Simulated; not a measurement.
Relaxed bulk LaMg3, space group Fm-3m (No. 225):

Space group Fm-3m (No. 225). a = 7.428 Å, b = 7.428 Å, c = 7.428 Å, α = 90.00°, β = 90.00°, γ = 90.00°
```
atom  site  symmetry       x       y       z
  La    4a      m-3m  0.0000  0.0000  0.0000
  Mg    4b      m-3m  0.5000  0.0000  0.0000
  Mg    8c      -43m  0.2500  0.7500  0.7500
```

Miller indices refer to the conventional cell of Fm-3m (No. 225), a = 7.428 Å, b = 7.428 Å, c = 7.428 Å, α = 90.00°, β = 90.00°, γ = 90.00°.

The (111) slab of 12 planes, 11.8 Å thick with 15 Å of vacuum as cut; outer planes Mg (top) and Mg (bottom).

These are results of DFT PBEsol, scalar-relativistic, plane waves, PAW, not measurements. Plane waves to 420 eV, a k mesh through Γ of 9×9×1 on the computed 12-atom cell and Gaussian smearing (0.10 eV); no spin polarisation. A dipole correction removes the field between periodic images along c.

The slab's inner planes relax by over 3 % too, so it holds no bulk-like region.

With the atoms at the bulk's places:

```yaml
Surface_energy_mean_of_both_faces: 1.12 J/m²
Work_function: 3.67 eV (top), 3.52 eV (bottom)
Dipole_of_the_slab_along_+c_per_cell: -0.0201 e·Å
```

Q: What changes when all atoms relax?

A: The energy falls by 0.046 J/m² a face, and the largest move is 0.30 Å.

| Property | Result |
| --- | --- |
| Surface energy (mean of both faces) | 1.07 J/m² |
| Work function | 3.64 eV (top), 3.74 eV (bottom) |
| Dipole of the slab along +c, per cell | 0.0131 e·Å |

```tsv
plane (bottom to top)	atoms	spacing to next, bulk (Å)	relaxed (Å)	change (%)
1	Mg	1.072	0.516	-51.8
2	Mg	1.072	1.281	+19.5
3	La	1.072	1.217	+13.6
4	Mg	1.072	0.922	-14.0
5	Mg	1.072	1.094	+2.1
6	Mg	1.072	1.170	+9.2
7	La	1.072	0.964	-10.0
8	Mg	1.072	1.081	+0.8
9	Mg	1.072	1.203	+12.2
10	Mg	1.072	0.889	-17.1
11	La	1.072	1.083	+1.0
12	Mg
```

With no bulk-like middle, the error of these values can't be bounded. Other terminations of this plane can be more stable.

Spin-orbit coupling is left out, which matters for the bands of heavy elements.

γ = (E_slab − N·E_bulk)/2A = 3.201 eV / (2 × 23.89 Å²) = 67.0 meV/Å² = 1.07 J/m², with N = 12 atoms.

Wall time of the runs, where recorded: PBEsol cell relaxation (4 atoms), 7.7 s; PBEsol single point (2 runs, 4 to 12 atoms), 5.7 to 25 s each; PBEsol relaxation (12 atoms), 2.4 min. They ran on 4 threads of Arm Neoverse V1. Launch command: `dft run input.yaml --threads 4 --pin off --max-ram 10240MiB --backend cpu --events-out ev --progress --plain --runs-dir out`. This isn't a like-for-like benchmark. The hosts were shared, and the program was a development build.
